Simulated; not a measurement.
## BaAlZnH: reading a single point

```
CELL_PARAMETERS angstrom
2.14477 3.71484 0.00000
-2.14477 3.71484 0.00000
0.00000 0.00000 5.14966
ATOMIC_POSITIONS crystal
Ba 0.00000 0.00000 0.00000
Al 0.66667 0.66667 0.53950
Zn 0.33333 0.33333 0.45510
H 0.66667 0.66667 0.87030
```

Level: PBE, no spin polarisation; 420 eV; 9×9×7 Γ-centred mesh; fermi-dirac occupations (width 0.1 eV); the program, fixed geometry.

- Forces: The largest is on Al2: 0.73 eV/Å, components (0.00, 0.00, -0.73). It makes 180° with the line to a nearest neighbour, H4 at 1.70 Å, pointing away from it.
- Formation energy: -0.15 eV an atom against the elements' usual phases (free molecules for gases, crystals otherwise, with no correction for O₂ or N₂), so it is bound against them; other compounds may still compete. Relaxing would lower it.
- Stress: The pressure is 4.7 GPa (compression positive), so with the atoms held at these fractions the cell would first expand. The principal stresses 1.9, 6.2, 6.2 GPa differ, so its shape would change too.
- At the Fermi level: It is a metal, with about 3.6 states/eV a cell as the mean within 0.25 eV of the Fermi level.

Origin: a known structure type with other elements, at an estimated volume, so it need not be a known compound.

The run behind this (4 atoms in its input) took 48 s of wall time on one thread (processor not recorded). The program was a development build.
